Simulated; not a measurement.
## Equation of state of lanthanum, bcc

The calculation used an electronic-structure code, DFT, RPBE, plane waves (420 eV) with PAW, scalar-relativistic. (PAW data from PBE, frozen cores regenerated.)

The cell is scaled uniformly from the relaxed one, with fractional coordinates and shape fixed. Energies are extrapolated to zero smearing, pressures are those at the given smearing. Magnetic state: spin not included.

```csv
V (Å³/atom),E − E₀ (meV/atom),P (GPa)
35.132,48.7,3.66
36.729,19.9,2.26
38.326,4.2,1.04
39.923,0.0,-0.01
41.520,5.8,-0.91
43.117,20.0,-1.67
44.714,41.5,-2.33
```

Question: Fit a third-order Birch-Murnaghan equation.

Answer: V₀ = 39.76 Å³/atom, B₀ = 25 GPa, B₀′ = 2.7.

Cost: 7 timed runs behind this (RPBE equation of state) took 0.94 to 1.1 s of wall time each (median 1.1 s), on 2 threads of Arm Neoverse V1. The hosts were shared, and the program was a development build.
